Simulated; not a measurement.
Cu Kα1 powder pattern (kinematic, no thermal factors).
| 2θ (°) | relative intensity |
| --- | --- |
| 14.59 | 30 |
| 14.78 | 4 |
| 15.45 | 32 |
| 17.34 | 20 |
| 18.64 | 8 |
| 20.09 | 16 |
| 21.93 | 19 |
| 22.47 | 4 |
| 22.81 | 9 |
| 23.51 | 6 |
| 26.48 | 5 |
| 28.47 | 10 |
| 29.42 | 71 |
| 29.54 | 45 |
| 29.82 | 100 |
| 30.11 | 7 |
| 30.27 | 22 |
| 30.56 | 26 |
| 31.19 | 29 |
| 31.32 | 3 |
| 31.79 | 9 |
| 32.87 | 32 |
| 33.04 | 21 |
| 33.25 | 17 |
| 33.33 | 12 |
| 34.04 | 9 |
| 34.93 | 29 |
| 35.03 | 2 |
| 35.08 | 9 |
| 35.42 | 6 |
| 35.69 | 2 |
| 35.94 | 3 |
| 36.08 | 11 |
| 37.18 | 2 |
| 37.80 | 14 |
| 38.14 | 13 |
| 38.38 | 2 |
| 39.16 | 9 |
| 39.22 | 10 |
| 39.60 | 20 |
| 40.83 | 16 |
| 41.80 | 9 |
| 42.49 | 6 |
| 42.51 | 4 |
| 42.55 | 8 |
| 42.59 | 9 |
| 43.83 | 6 |
| 44.08 | 7 |
| 44.33 | 5 |
| 44.39 | 4 |
| 44.46 | 2 |
| 44.71 | 7 |
| 44.78 | 7 |
| 44.89 | 3 |
| 45.40 | 2 |
| 45.44 | 2 |
| 45.54 | 11 |
| 45.86 | 6 |
| 45.87 | 11 |
| 46.23 | 9 |
| 46.32 | 3 |
| 46.59 | 24 |
| 46.74 | 1 |
| 47.31 | 5 |
| 47.62 | 5 |
| 47.84 | 12 |
| 47.89 | 4 |
| 48.09 | 2 |
| 48.30 | 6 |
| 48.99 | 8 |
| 49.11 | 4 |
| 49.43 | 10 |
| 49.47 | 11 |
| 49.58 | 1 |
| 49.86 | 5 |
| 49.94 | 3 |
| 50.35 | 1 |
| 50.48 | 2 |
| 50.86 | 5 |
| 51.11 | 17 |
| 51.69 | 7 |
| 52.37 | 2 |
| 52.52 | 5 |
| 52.87 | 2 |
| 53.59 | 2 |
| 53.76 | 2 |
| 53.85 | 5 |
| 53.96 | 5 |
| 54.10 | 7 |
| 54.51 | 13 |
| 54.90 | 7 |
| 55.02 | 11 |
| 55.23 | 2 |
| 55.36 | 5 |
| 55.77 | 2 |
| 56.09 | 1 |
| 56.30 | 3 |
| 56.89 | 1 |
| 57.12 | 4 |
| 57.23 | 5 |
| 57.28 | 2 |
| 57.70 | 6 |
| 58.15 | 6 |
| 58.37 | 6 |
| 58.91 | 1 |
| 59.83 | 4 |
| 59.83 | 5 |
| 59.99 | 2 |
| 60.26 | 2 |
| 60.38 | 4 |
| 60.68 | 3 |
| 60.76 | 1 |
| 61.05 | 1 |
| 61.05 | 3 |
| 61.26 | 8 |
| 61.31 | 2 |
| 61.44 | 2 |
| 61.94 | 3 |
| 62.60 | 3 |
| 62.61 | 3 |
| 62.95 | 1 |
| 63.04 | 3 |
| 63.10 | 2 |
| 63.12 | 2 |
| 63.12 | 3 |
| 63.72 | 2 |
| 64.14 | 2 |
| 64.15 | 2 |
| 64.24 | 2 |
| 64.47 | 2 |
| 64.69 | 1 |
| 65.05 | 2 |
| 65.18 | 1 |
| 65.30 | 4 |
| 65.33 | 2 |
| 65.34 | 3 |
| 66.35 | 2 |
| 66.37 | 4 |
| 66.43 | 1 |
| 66.45 | 1 |
| 66.45 | 2 |
| 66.81 | 3 |
| 66.81 | 2 |
| 67.07 | 6 |
| 67.25 | 3 |
| 67.26 | 1 |
| 67.30 | 2 |
| 67.31 | 2 |
| 68.21 | 1 |
| 68.24 | 1 |
| 68.30 | 4 |
| 68.72 | 2 |
| 68.91 | 1 |
| 69.32 | 2 |
| 69.57 | 2 |
| 69.80 | 2 |
| 69.81 | 2 |
| 69.99 | 2 |
| 70.08 | 3 |
| 70.15 | 4 |
| 70.80 | 1 |
| 70.85 | 1 |
| 71.53 | 1 |
| 71.67 | 1 |
| 72.93 | 4 |
| 73.41 | 1 |
| 73.55 | 2 |
| 73.74 | 3 |
| 73.78 | 2 |
| 74.57 | 1 |
| 74.70 | 1 |
| 75.20 | 1 |
| 75.34 | 1 |
| 75.48 | 5 |
| 75.65 | 2 |
| 76.20 | 3 |
| 76.34 | 3 |
| 76.55 | 2 |
| 76.98 | 3 |
| 77.31 | 2 |
| 77.64 | 1 |
| 78.19 | 1 |
| 78.20 | 3 |
| 78.29 | 2 |
| 78.29 | 2 |
| 78.32 | 2 |
| 78.68 | 3 |
| 78.82 | 2 |
| 79.03 | 1 |
| 79.08 | 2 |
| 79.22 | 1 |
| 79.47 | 2 |
| 79.51 | 2 |
| 79.83 | 1 |
| 79.91 | 1 |
| 79.98 | 1 |
| 80.00 | 1 |
| 80.08 | 2 |
| 80.42 | 2 |
| 80.85 | 3 |
| 80.89 | 2 |
| 81.03 | 2 |
| 81.66 | 3 |
| 81.83 | 4 |
| 81.98 | 3 |
| 82.20 | 1 |
| 82.22 | 6 |
| 82.25 | 3 |
| 82.39 | 2 |
| 82.50 | 1 |
| 82.83 | 3 |
| 82.89 | 2 |
| 83.48 | 1 |
| 83.83 | 1 |
| 84.32 | 2 |
| 84.42 | 1 |
| 84.42 | 3 |
| 84.45 | 2 |
| 84.46 | 1 |
| 84.89 | 3 |
| 85.65 | 2 |
| 85.68 | 4 |
| 86.24 | 1 |
| 86.73 | 2 |
| 86.90 | 1 |
| 86.97 | 2 |
| 87.43 | 2 |
| 87.63 | 1 |
| 87.73 | 1 |
| 87.79 | 2 |
| 87.87 | 2 |
| 88.34 | 2 |
| 88.52 | 3 |
| 88.57 | 2 |
| 89.31 | 3 |
| 89.35 | 1 |
| 89.42 | 1 |
| 89.76 | 1 |

The pattern is computed from a structure relaxed with the program, DFT PBE, scalar-relativistic, plane waves, PAW. No spin polarisation. Its elements are As, Se, Sn.

Task: Give the structure.

Result: SnAs2Se.
Space group P1 (No. 1). a = 6.111 Å, b = 6.195 Å, c = 6.472 Å, α = 99.81°, β = 109.33°, γ = 92.65°
```csv
atom,site,symmetry,x,y,z
Sn,1a,1,0.9332,0.3307,0.6037
Sn,1a,1,0.8667,0.8847,0.1353
As,1a,1,0.4320,0.7276,0.6128
As,1a,1,0.2784,0.6904,0.2004
As,1a,1,0.4152,0.3379,0.6509
As,1a,1,0.0527,0.3210,0.0544
Se,1a,1,0.6555,0.4176,0.0539
Se,1a,1,0.8663,0.7903,0.6886
```

A pattern alone doesn't exclude other cells with like lines; this is the one computed.

The cell was found from a structure generator's guess, not taken from experiment.

Wall times with 8 atoms in the input, where recorded: PBE cell relaxation, 4.2 min; PBE single point, 5.3 min. They ran on one thread of AMD EPYC 9R45 (Zen 5). Launch command: `dft run input.yaml --threads 1 --pin off --max-ram 2560MiB --backend cpu --events-out ev --progress --plain --runs-dir out`. Each time covers all that its run computed. The hosts were shared with other jobs. The program was a development build.
